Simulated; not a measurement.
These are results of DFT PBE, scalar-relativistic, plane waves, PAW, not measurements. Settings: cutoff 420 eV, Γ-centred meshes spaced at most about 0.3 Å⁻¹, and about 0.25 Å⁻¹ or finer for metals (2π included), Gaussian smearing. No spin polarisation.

Temperature and zero-point effects are left out.

Compare these two cells of Be2CdO3, each relaxed at this level.

A.

```
Be Cd O
1.0
     5.17569    0.00000    0.00000
    -2.58785    4.48228    0.00000
     0.00000    0.00000    3.11990
Be Cd O
2 1 3
Direct
  0.66667 0.33333 0.00000
  0.33333 0.66667 0.00000
  0.00000 0.00000 0.50000
  0.50000 0.00000 0.00000
  0.00000 0.50000 0.00000
  0.50000 0.50000 0.00000
```

B.

```
Be Cd O
1.0
     3.29603    0.00000    0.00000
     0.00000    3.29603    0.00000
     0.00000    0.00000    7.59468
Be Cd O
2 1 3
Direct
  0.00000 0.50000 0.00000
  0.50000 0.00000 0.00000
  0.00000 0.00000 0.50000
  0.50000 0.50000 0.00000
  0.00000 0.00000 0.00000
  0.50000 0.50000 0.50000
```

Task: Which is lower in energy, and by how much?

Result: B is lower, by 45 meV/atom. A has space group P6/mmm (No. 191), 12.1 Å³/atom and no gap on its mesh; B has space group P4/mmm (No. 123), 13.8 Å³/atom and no gap. Counting O atoms around Be and Cd (those within 1.25 times the shortest such distance or 1.15 times the sum of covalent radii; the shortest distance is added where it is long for a bond), A has Be 3, Cd 12 from 3.0 Å and B has Be 4, Cd 4. In A, around Be lie 3 O at 1.49 Å, 5 Be at 2.99–3.12 Å and 6 Cd at 3.37 Å; Cd has 12 O at 3.02 Å, 2 Cd at 3.12 Å and 12 Be at 3.37 Å; O is surrounded by 2 Be at 1.49 Å, 4 O at 2.59 Å and 4 Cd at 3.02 Å. In B, around Be lie 4 O at 1.65 Å; Cd has 4 O at 2.33 Å; around O on its first site lie 4 Be at 1.65 Å; 2 more sites not described. Both come from invented guesses. The lowest form computed isn't among them: it has space group Cmmm (No. 65), 9.6 Å³/atom and lies 89 meV/atom below the best shown.

No dispersion correction is applied, so the spacing and binding between layers, chains or molecules are poorly described (P6/mmm, P4/mmm), and this can change margins and order among such cells. The zero gap of P6/mmm, P4/mmm may come from the functional, which often closes small gaps. Cells relaxed within their symmetry can be saddle points. Some types were kept out of the candidates beforehand, so the set may lack a known form.
